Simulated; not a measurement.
## (001) slab of rocksalt CaS, 14.1 Å thick as cut, bare faces

PAW, plane waves, no spin–orbit coupling unless named; atoms relaxed with PBEsol, the curve by HSE06. The curve holds the local part of the PAW potentials, so its shape inside matter depends on the files.

```yaml
crystal:
  lattice:
    - [2.81661, 2.81661, 0.00000]
    - [-2.81661, 2.81661, 0.00000]
    - [0.00000, 0.00000, 27.08305]
  atoms:
    - { symbol: S, position: [0.50129, 0.49947, 0.23935] }
    - { symbol: S, position: [0.50148, 0.49949, 0.44811] }
    - { symbol: S, position: [0.50139, 0.49946, 0.65596] }
    - { symbol: S, position: [0.00131, 0.99944, 0.34469] }
    - { symbol: S, position: [0.00161, 0.99946, 0.55249] }
    - { symbol: S, position: [0.00111, 0.99942, 0.76130] }
    - { symbol: Ca, position: [0.00124, 0.99946, 0.24299] }
    - { symbol: Ca, position: [0.00138, 0.99951, 0.44854] }
    - { symbol: Ca, position: [0.00140, 0.99948, 0.65701] }
    - { symbol: Ca, position: [0.50122, 0.49944, 0.34374] }
    - { symbol: Ca, position: [0.50156, 0.49947, 0.55219] }
    - { symbol: Ca, position: [0.50108, 0.49943, 0.75770] }
```

Planar mean of the electrostatic potential energy along the normal, from the vacuum level:

(z (Å), v (eV)): (0.00, 0.00), (0.28, 0.00), (0.71, 0.00), (0.99, 0.00), (1.41, 0.00), (1.69, 0.01), (1.97, 0.01), (2.40, 0.01), (2.68, 0.01), (2.96, 0.01), (3.39, 0.00), (3.67, -0.01), (4.09, -0.05), (4.37, -0.11), (4.65, -0.25), (5.08, -0.81), (5.36, -1.75), (5.78, -5.86), (6.07, -10.99), (6.35, -14.67), (6.77, -14.53), (7.05, -10.16), (7.48, -3.47), (7.76, -1.96), (8.04, -1.83), (8.46, -4.35), (8.75, -9.12), (9.03, -13.94), (9.45, -15.32), (9.73, -12.15), (10.16, -4.61), (10.44, -2.23), (10.72, -1.57), (11.14, -2.93), (11.43, -6.42), (11.85, -13.86), (12.13, -15.68), (12.41, -14.17), (12.84, -6.83), (13.12, -3.15), (13.54, -1.65), (13.82, -2.20), (14.11, -4.39), (14.53, -11.87), (14.81, -15.24), (15.09, -15.30), (15.52, -9.46), (15.80, -4.53), (16.22, -1.75), (16.50, -1.72), (16.79, -2.98), (17.21, -9.22), (17.49, -13.92), (17.91, -15.38), (18.20, -12.17), (18.48, -6.80), (18.90, -2.34), (19.18, -1.77), (19.47, -2.43), (19.89, -7.09), (20.17, -12.45), (20.59, -15.53), (20.88, -13.42), (21.16, -8.77), (21.58, -2.74), (21.86, -1.28), (22.29, -0.42), (22.57, -0.20), (22.85, -0.10), (23.27, -0.04), (23.56, -0.02), (23.98, -0.01), (24.26, -0.01), (24.54, -0.01), (24.97, -0.01), (25.25, -0.01), (25.53, 0.00), (25.95, 0.00), (26.24, 0.00), (26.66, 0.00), (26.94, 0.00)

(1) How far below the vacuum level do the top filled and the lowest empty level lie, by each functional?

## Answers

(1) PBEsol: 4.85 and 2.62 eV (gap 2.23 eV, a 6×6×1 mesh); HSE06: 5.43 and 2.01 eV (gap 3.41 eV, a 4×4×1 mesh); r²SCAN: 5.06 and 2.28 eV (gap 2.78 eV, a 4×4×1 mesh). Either level can be a surface state and not a band edge of the crystal.

Wall times: PBEsol single point (2 atoms), 1.9 s on one NVIDIA GB300 GPU, with 8 threads; r2SCAN single point (2 runs, 2 to 12 atoms), 2.2 to 8.4 s each on 7 to 8 threads, plus one NVIDIA GB300 GPU for one of the runs; PBEsol relaxation (12 atoms), 27 s on 7 threads; HSE06 single point (2 runs, 2 to 12 atoms), 24 s to 1.9 min each on 7 to 8 threads, plus one NVIDIA GB300 GPU for one of the runs. They ran on 7 to 8 threads of Arm Neoverse V2, plus one NVIDIA GB300 GPU for 3 of the runs. Each time covers all that its run computed. The hosts were shared with other jobs. The program was a development build.
